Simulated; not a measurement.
The cell is CaGeN2 as one 8-atom ordering (I-42d) on the zincblende lattice; cell and atoms were relaxed with r2SCAN. Space group I-42d (No. 122), tetragonal; a = 5.419 Å, c = 7.157 Å in the conventional setting, 13.13 Å³ an atom. Ca has 4 N at 2.41 Å; N has 2 Ge at 1.87 Å and 2 Ca at 2.41 Å; Ge has 4 N at 1.87 Å.

```yaml
crystal:
  lattice:
    - [-2.70944, 2.70944, 3.57844]
    - [2.70944, -2.70944, 3.57844]
    - [2.70944, 2.70944, -3.57844]
  atoms:
    - { symbol: Ca, position: [0.00000, 0.00000, 0.00000] }
    - { symbol: N, position: [0.37500, 0.45453, 0.57953] }
    - { symbol: Ca, position: [0.75000, 0.25000, 0.50000] }
    - { symbol: N, position: [0.20453, 0.62500, 0.07953] }
    - { symbol: Ge, position: [0.50000, 0.50000, 0.00000] }
    - { symbol: N, position: [0.87500, 0.79547, 0.42047] }
    - { symbol: Ge, position: [0.25000, 0.75000, 0.50000] }
    - { symbol: N, position: [0.54547, 0.12500, 0.92047] }
```

4 runs of the program on this cell differ in the functional (and in the settings that go with it). Levels are in eV from each run's valence top; v1 is the last filled band, c1 the first empty one.

Run A, mean stress +4.2 GPa (compression positive):

| point | v5 | v3 | v1 | c1 | c2 | c3 |
| --- | --- | --- | --- | --- | --- | --- |
| Γ | -1.08 | -0.70 | 0.00 | 2.83 | 4.12 | 5.13 |
| X | -1.85 | -0.85 | -0.80 | 4.06 | 4.06 | 5.27 |
| P | -2.00 | -0.86 | -0.62 | 4.02 | 4.02 | 4.84 |
| N | -1.75 | -1.23 | -0.53 | 4.15 | 4.40 | 4.67 |
| M | -1.91 | -1.55 | -0.35 | 3.99 | 3.99 | 4.29 |
| S | -1.85 | -1.13 | -0.44 | 3.98 | 4.06 | 4.36 |

Run B, mean stress 0.0 GPa (compression positive):

| point | v5 | v3 | v1 | c1 | c2 | c3 |
| --- | --- | --- | --- | --- | --- | --- |
| Γ | -1.12 | -0.71 | 0.00 | 3.35 | 4.59 | 5.63 |
| X | -1.91 | -0.87 | -0.82 | 4.54 | 4.54 | 5.81 |
| P | -2.06 | -0.89 | -0.64 | 4.50 | 4.50 | 5.36 |
| N | -1.78 | -1.28 | -0.54 | 4.64 | 4.90 | 5.17 |
| M | -1.96 | -1.57 | -0.38 | 4.47 | 4.47 | 4.79 |
| S | -1.90 | -1.16 | -0.47 | 4.46 | 4.54 | 4.88 |

Run C, mean stress -0.6 GPa (compression positive):

| point | v5 | v3 | v1 | c1 | c2 | c3 |
| --- | --- | --- | --- | --- | --- | --- |
| Γ | -1.29 | -0.76 | 0.00 | 4.73 | 6.28 | 7.08 |
| X | -2.07 | -0.97 | -0.92 | 6.20 | 6.20 | 7.36 |
| P | -2.24 | -1.00 | -0.72 | 6.15 | 6.15 | 6.93 |
| N | -1.97 | -1.40 | -0.60 | 6.28 | 6.59 | 6.88 |
| M | -2.15 | -1.73 | -0.43 | 6.02 | 6.02 | 6.45 |
| S | -2.06 | -1.28 | -0.52 | 6.06 | 6.09 | 6.50 |

Run D, mean stress -0.6 GPa (compression positive):

| point | v5 | v3 | v1 | c1 | c2 | c3 |
| --- | --- | --- | --- | --- | --- | --- |
| Γ | -1.26 | -0.75 | 0.00 | 4.03 | 5.53 | 6.35 |
| X | -2.05 | -0.95 | -0.91 | 5.45 | 5.45 | 6.62 |
| P | -2.21 | -0.98 | -0.71 | 5.41 | 5.41 | 6.19 |
| N | -1.94 | -1.38 | -0.59 | 5.54 | 5.85 | 6.13 |
| M | -2.12 | -1.71 | -0.42 | 5.28 | 5.28 | 5.71 |
| S | -2.04 | -1.26 | -0.52 | 5.32 | 5.35 | 5.76 |

Question: Match the runs to PBE, r2SCAN, HSE06, PBE0.

Answer: A is PBE, B is r2SCAN, C is PBE0, D is HSE06. In order of the gap: PBE 2.83, r2SCAN 3.35, HSE06 4.03, PBE0 4.73 eV. The stress vanishes for r2SCAN, which relaxed the cell.

No spin polarisation. The prototype was imposed, so other structures may be more stable.

Spin-orbit coupling is left out.

The stress of a hybrid is loosely converged in these runs.

The meshes of the hybrids are coarse, so their gaps aren't converged to the digits shown.
